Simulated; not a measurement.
An input:

```yaml
crystal:
  lattice:
    - [0.0, 2.6221771296, 2.6221771296]
    - [2.6221771296, 0.0, 2.6221771296]
    - [2.6221771296, 2.6221771296, 0.0]
  atoms:
    - { symbol: Os, position: [0.125, 0.125, 0.125] }
    - { symbol: Os, position: [0.875, 0.875, 0.875] }
hamiltonian:
  xc: lda
  pseudopotentials:
    kind: paw
    paw:
      Os: "pseudopotentials/Os.paw"
basis:
  ecutwfc: 420
  fft_grid_basis: typed
kpoints:
  mp_grid: { grid: [11, 11, 11], shift: [0, 0, 0] }
magnetization:
  spin_polarized: false
scf:
  occupations: { method: fermi_dirac, width: 0.1 }
  lower_state_search: "off"
output:
  stress: true
  write_density: true
  write_potential: true
  elf: true
  volumetric_format: npy
```

Terminal output

```
Warning: the record states the generating functional pbe (its physics header spells it `PBE`), which answers neither for hamiltonian.xc's functional nor for the lda family's — results may be inconsistent (PPs are generated against a specific XC)
Engine: dft, aarch64-unknown-linux-gnu
Pseudopotentials: kind: paw
Pseudopotential: Os, paw, valence charge 16, recommended cutoff 420 eV (normal) 
Functional definition: SPW92
  exchange = slater_x
  correlation = pw_c
Crystal: 2 atoms, lattice volume = 36.059 Å³
Basis set: ecut = 420 eV, 725 PW (Γ)
Bands: 20, of which v1, the nominal top of the filled ones, is band 16 counted from 1 (15 counted from 0)
Symmetry: 48 space group operations
Space group: Fd-3m (ITA 227), of the structure as read, at distance tolerance 3.3e-5 Å
k-points: 56 of 1331
Non-local potential: Os, projectors of the file, l = 0: 3, l = 1: 2, l = 2: 2, l = 3: 1
PAW form: soft (Blöchl's): semilocal exchange-correlation on the pseudo side does not see the compensation charge
PAW frozen core: Os, regenerated for the run's functional, and the local potential with it (the file was generated under x = pbe(κ = 0.804, μ = 0.2195149727645171), c = pbe(β = 0.06672455060314922))
PAW one-centre angular grid: Os, 590 points (default); XC on 64 Gauss nodes
Initial density: superposition of atomic densities (neutral atoms: chi_scale 0, normalization atom), corrected by the library's trained network
Initial wavefunctions: pseudopotential atomic-orbital guess
Functional: x = slater, c = lda
SCF iter   1: F=—  HF=-22233.466069 eV  |F-HF|=—  |Δ(HF+E_count)|=         —  Δρ=1.17e-2  dr2=6.26e-2  ethr=1.77e-3  ⟨swp⟩=5.0  Hψ=4699  notcnv=0
SCF iter   2: F=—  HF=-22233.452643 eV  |F-HF|=—  |Δ(HF+E_count)|=   1.34e-2  Δρ=6.64e-3  dr2=2.11e-2  ethr=1.96e-4  ⟨swp⟩=1.0  Hψ=1568  notcnv=0
SCF iter   3: F=—  HF=-22233.446475 eV  |F-HF|=—  |Δ(HF+E_count)|=   6.17e-3  Δρ=1.21e-3  dr2=5.52e-4  ethr=6.60e-5  ⟨swp⟩=2.0  Hψ=1578  notcnv=0
SCF iter   4: F=—  HF=-22233.446362 eV  |F-HF|=—  |Δ(HF+E_count)|=   1.13e-4  Δρ=2.54e-4  dr2=3.40e-5  ethr=1.72e-6  ⟨swp⟩=2.5  Hψ=1620  notcnv=0
SCF iter   5: F=—  HF=-22233.446355 eV  |F-HF|=—  |Δ(HF+E_count)|=   6.58e-6  Δρ=6.57e-5  dr2=1.03e-6  ethr=1.06e-7  ⟨swp⟩=2.0  Hψ=1567  notcnv=0
SCF iter   6: F=-22233.446356 eV  HF=-22233.446356 eV  |F-HF|=1.93e-8  |Δ(HF+E_count)|=   3.83e-7  Δρ=1.03e-5  dr2=2.47e-8  ethr=3.13e-10  ⟨swp⟩=8.7  Hψ=7304  notcnv=0
SCF 1 converged in 6 iterations: F = -22233.446356 eV  dr2 = 2.47e-8
SCF converged after 6 iterations
Free energy (F): -22233.446356 eV
Harris-Foulkes:  -22233.446356 eV  (|F-HF|=1.93e-8)
Internal energy: -22233.397718 eV  (E = F + TS)
E sigma→0 (E₀):  -22233.422037 eV
Entropy (-TS):   -0.048638 eV (-24.319 meV/atom)
Fermi energy:    18.748782 eV
--- Per-component energies (eV) ---
  E_band       = -355.944268
  E_kinetic    = 1133.399940
  E_local      = -2635.731035  (includes V_loc(G=0)·N_el)
  E_nonlocal   = 17.272768
  E_hartree    = 1066.456521
  E_xc         = -530.552132
  E_vxc        = -568.224190  (∫ρ·V_xc dr)
  E_paw        = -17498.534725  (= ΣΔE_a)
  E_vpaw       = -435.573468  (= ΣTr[D̂ρ^β])
  E_aug_tail   = -0.000113  (compensation charges beyond the density's cutoff)
  E_ewald      = -3786.434409
  E_core_change = 0.725468  (= ΣΔE_core)
  E_smearing   = -0.048638  (= −TS)
  E_closure    = 0.000000  (closes the sum)
  Σ components = -22233.446356   (vs F -22233.446356, Δ=0.00e0)
--- Stress (GPa, compression-positive) ---
       39.663448       0.000000      -0.000000
        0.000000      39.663448       0.000000
        0.000000      -0.000000      39.663448
  P = ⅓ Tr σ = 39.6634 GPa (396.634 kbar)
--- Band table (eV; the first three rows and the last of 56) ---
  k-point 0: bands = ["-67.7514", "-67.1879", "-27.6989", "-27.6989", "-27.6989", "-26.3119", "-26.3119", "-26.3119", "10.1233", "13.4991", "13.4991", "14.6004", "14.6004", "14.6004", "18.1165", "18.1165", "18.1165", "22.1192", "22.1192", "30.3645"]
  k-point 1: bands = ["-67.7431", "-67.1966", "-27.7123", "-27.7123", "-27.6968", "-26.3145", "-26.2972", "-26.2972", "10.3066", "13.4121", "13.4121", "14.5679", "14.7620", "14.7620", "17.8742", "18.0809", "18.0809", "22.0949", "22.0949", "29.7943"]
  k-point 2: bands = ["-67.7193", "-67.2214", "-27.7470", "-27.7470", "-27.6916", "-26.3211", "-26.2591", "-26.2591", "10.8258", "13.3028", "13.3028", "14.4859", "15.0155", "15.0155", "17.3018", "18.0692", "18.0692", "22.0062", "22.0062", "28.9765"]
  k-point 55: bands = ["-67.4989", "-67.4464", "-28.0234", "-27.9878", "-27.1095", "-26.9124", "-25.9982", "-25.9650", "12.4498", "12.6204", "14.4136", "14.5553", "15.8390", "16.4950", "16.5362", "16.7973", "21.5026", "21.8038", "22.0826", "22.2436"]
```

Run time: the run behind this (2 atoms in its input) took 1.7 s on 2 threads of Arm Neoverse V1. The host was shared, so the time is rough. The program was a development build.
